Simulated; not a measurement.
A crystal relaxed with r2SCAN has space group P4/mmm (No. 123) and a = 3.835 Å, c = 5.926 Å.

```tsv
atom	site	x	y	z
Ba	1a	0.0000	0.0000	0.0000
Xx	4i	0.0000	0.5000	0.7061
Mg	1d	0.5000	0.5000	0.5000
```

With r2SCAN the valence top lies at A–Z (0.27 of the way from A) and the conduction bottom at Γ, 5.68 eV higher; the smallest vertical gap, at Γ, is 6.04 eV. HSE06 gives an indirect gap of 7.05 eV, from A–Z (0.27 of the way from A) to Γ; the least direct gap is 7.41 eV at Γ. Meshes: r2SCAN 6×6×4, HSE06 4×4×4. r2SCAN's ε∞ is 2.3 along all three axes, to this precision.

Task: Which element is Xx?
A. I
B. F
C. Br
D. Cl

Result: B. Xx is F: BaMgF4 on the sites of the fluorite structure (relaxed group P4/mmm). Ba has 8 F at 2.59 Å; F has 2 Mg at 2.27 Å and 2 Ba at 2.59 Å; Mg has 8 F at 2.27 Å.

(Calculated; spin-unpolarised; the phase may be known or hypothetical.)

The runs are scalar-relativistic, without spin-orbit coupling.

Where an edge lies off the special points, it is a point of the mesh or the k point where a search put PBE's edge or least direct gap, reused for the other functionals, whose own edges may lie a little apart.

The meshes of the hybrids are coarse, so their gaps aren't converged to the digits shown.

Timing: 7 timed runs behind this (inputs of 6 atoms) took 2.7 to 50 s of wall time each (median 16 s), on 4 threads of Arm Neoverse V1. Among them: PBE band structure, 2.7 s; r2SCAN single point, 4 s; PBE relaxation, 14 s; r2SCAN relaxation, 16 s; HSE06 single point, 46 s. The times give a sense of scale, and aren't a controlled comparison. The hosts were shared with other jobs. The program was a development build.
